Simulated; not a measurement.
The calculation used DFT PBE, scalar-relativistic, plane waves, PAW. Settings: cutoff 420 eV, Γ-centred meshes spaced at most about 0.3 Å⁻¹, and about 0.25 Å⁻¹ or finer for metals (2π included), Gaussian smearing. No spin polarisation.

All energies are static (0 K, no zero-point motion).

Two relaxed structures of BeBr3F4:

1.

```cif
data_structure
_symmetry_space_group_name_H-M 'Pm'
_symmetry_Int_Tables_number 6
_cell_length_a 6.4600
_cell_length_b 3.0173
_cell_length_c 9.7286
_cell_angle_alpha 90.000
_cell_angle_beta 98.992
_cell_angle_gamma 90.000
_cell_volume 187.30
loop_
_atom_site_label
_atom_site_type_symbol
_atom_site_symmetry_multiplicity
_atom_site_Wyckoff_symbol
_atom_site_fract_x
_atom_site_fract_y
_atom_site_fract_z
_atom_site_occupancy
Be1 Be 1 b 0.46850 0.50000 0.84906 1
Br1 Br 1 b 0.94184 0.50000 0.75135 1
Br2 Br 1 a 0.43564 0.00000 0.34387 1
Br3 Br 1 a 0.08571 0.00000 0.17926 1
F1 F 1 b 0.63365 0.50000 0.74380 1
F2 F 1 b 0.25165 0.50000 0.74790 1
F3 F 1 a 0.48843 0.00000 0.91843 1
F4 F 1 a 0.69457 0.00000 0.46632 1
```

2.

```cif
data_structure
_symmetry_space_group_name_H-M 'P2/m'
_symmetry_Int_Tables_number 10
_cell_length_a 6.5069
_cell_length_b 3.3472
_cell_length_c 6.6582
_cell_angle_alpha 90.000
_cell_angle_beta 98.291
_cell_angle_gamma 90.000
_cell_volume 143.50
loop_
_atom_site_label
_atom_site_type_symbol
_atom_site_symmetry_multiplicity
_atom_site_Wyckoff_symbol
_atom_site_fract_x
_atom_site_fract_y
_atom_site_fract_z
_atom_site_occupancy
Be1 Be 1 e 0.50000 0.50000 0.00000 1
Br1 Br 1 a 0.00000 0.00000 0.00000 1
Br2 Br 1 h 0.50000 0.50000 0.50000 1
Br3 Br 1 c 0.00000 0.00000 0.50000 1
F1 F 2 n 0.40131 0.50000 0.77783 1
F2 F 2 m 0.68541 0.00000 0.95186 1
```

Question: Which would you expect to be lower, and how large is the difference?

Answer: Cell 1 is lower, by 231 meV/atom. Cell 1 has space group Pm (No. 6), 23.4 Å³/atom and no gap on its mesh; cell 2 has space group P2/m (No. 10), 17.9 Å³/atom and no gap. Counting F atoms around Be and Br (those within 1.25 times the shortest such distance or 1.15 times the sum of covalent radii; a plus sign parts nearer from farther groups; the shortest distance is added where it is long for a bond; a slash parts the counts of unlike sites), cell 1 has Be 4, Br 1/2/6 from 3.9 Å and cell 2 has Be 2, Br 2/4+4 from 3.4 Å. Cell 1 holds Br–Br pairs (shortest 2.56 Å); in cell 2 the shortest Br–Br distance is 3.33 Å. In cell 1, Be has 4 F at 1.58–1.65 Å; Br on its first site is surrounded by 2 F at 1.98–2.01 Å; around F on its first site lie 1 Be at 1.59 Å and 1 Br at 1.98 Å; 5 more sites not described. In cell 2, Be has 2 F at 1.53 Å and 4 F at 2.11 Å; around Br on its first site lie 2 F at 2.03 Å and 4 Br at 3.33–3.35 Å; around F on its first site lie 1 Be at 1.53 Å, 1 Br at 2.04 Å, 4 F at 2.58–2.63 Å, 1 F at 3.05 Å, 2 F at 3.35 Å, 2 Br at 3.41 Å and 2 Br at 3.59 Å; 3 more sites not described. Both come from invented guesses.

Weakly bound directions are ill-defined at this level, which has no dispersion term (Pm, P2/m), and this can change margins and order among such cells. In Pm, P2/m an odd number of electrons in the primitive cell allows no gap without spin; a larger cell or a magnetic state could open one. Cells relaxed within their symmetry can be saddle points.
